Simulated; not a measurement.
# PdTe2: a single-point run

Aim: a sound single-point run of PdTe2. The structure is shown as the input types it. The cell is built on a prototype (CdI2 type) and needn't be the phase found in nature.

Computed with an electronic-structure code (density functional or hybrid calculation with the settings of its input, plane waves, unless a step's input says otherwise).

3 further runs of the same task are left out: 1 for a known fault of the program, 2 that didn't finish.

## (1) The structure to begin with

It takes space group P-3m1 (No. 164, trigonal). The conventional cell has a = 4.054 Å, b = 4.054 Å, c = 5.183 Å, α = 90.00°, β = 90.00°, γ = 120.00°. Around Pd (site symmetry -3m) lie 6 Te at 2.71 Å. Te (site symmetry 3m) is surrounded by 3 Pd at 2.71 Å.

As a file:

```cif
data_structure
_symmetry_space_group_name_H-M 'P-3m1'
_symmetry_Int_Tables_number 164
_cell_length_a 4.0536
_cell_length_b 4.0536
_cell_length_c 5.1831
_cell_angle_alpha 90.000
_cell_angle_beta 90.000
_cell_angle_gamma 120.000
_cell_volume 73.76
loop_
_atom_site_label
_atom_site_type_symbol
_atom_site_symmetry_multiplicity
_atom_site_Wyckoff_symbol
_atom_site_fract_x
_atom_site_fract_y
_atom_site_fract_z
_atom_site_occupancy
Pd1 Pd 1 a 0.00000 0.00000 0.00000 1
Te1 Te 2 d 0.33333 0.66667 0.26316 1
```

## (2) Input and run

input.yaml reads:

```yaml
crystal:
  lattice:
    - [4.0536363196, 0.0, 0.0]
    - [-2.0268181598, 3.5105520305, 0.0]
    - [0.0, 0.0, 5.1831112959]
  atoms:
    - { symbol: Pd, position: [0.0, 0.0, 0.0] }
    - { symbol: Te, position: [0.3333333333, 0.6666666667, 0.2631560417] }
    - { symbol: Te, position: [0.6666666667, 0.3333333333, 0.7368439583] }
kpoints:
  mp_grid: { grid: [6, 6, 4] }
hamiltonian:
  xc: pbe
scf:
  occupations: { method: gaussian, width: 1.5 }
  n_extra_bands: 4
output:
  forces: true
  stress: true
  eigenvalues: true
```

Launch:

```bash
$ dft run input.yaml --threads 4 --pin off --max-ram 3686MiB --backend cpu --events-out ev --progress --plain --runs-dir out
```

Q: Will this input give a usable result? If not, why, and what should change?

This run ends as converged. That alone doesn't make the input a sound one.

In the input, scf.occupations.width is 1.5. A smearing this wide moves electrons out of filled levels into empty ones.

The test: set scf.occupations.width to 0.05.

Timing: of two timed runs behind this (inputs of 3 atoms), the shorter took 5 s of wall time and the longer 5.4 s, on 4 threads (processor not recorded). The program was a development build.
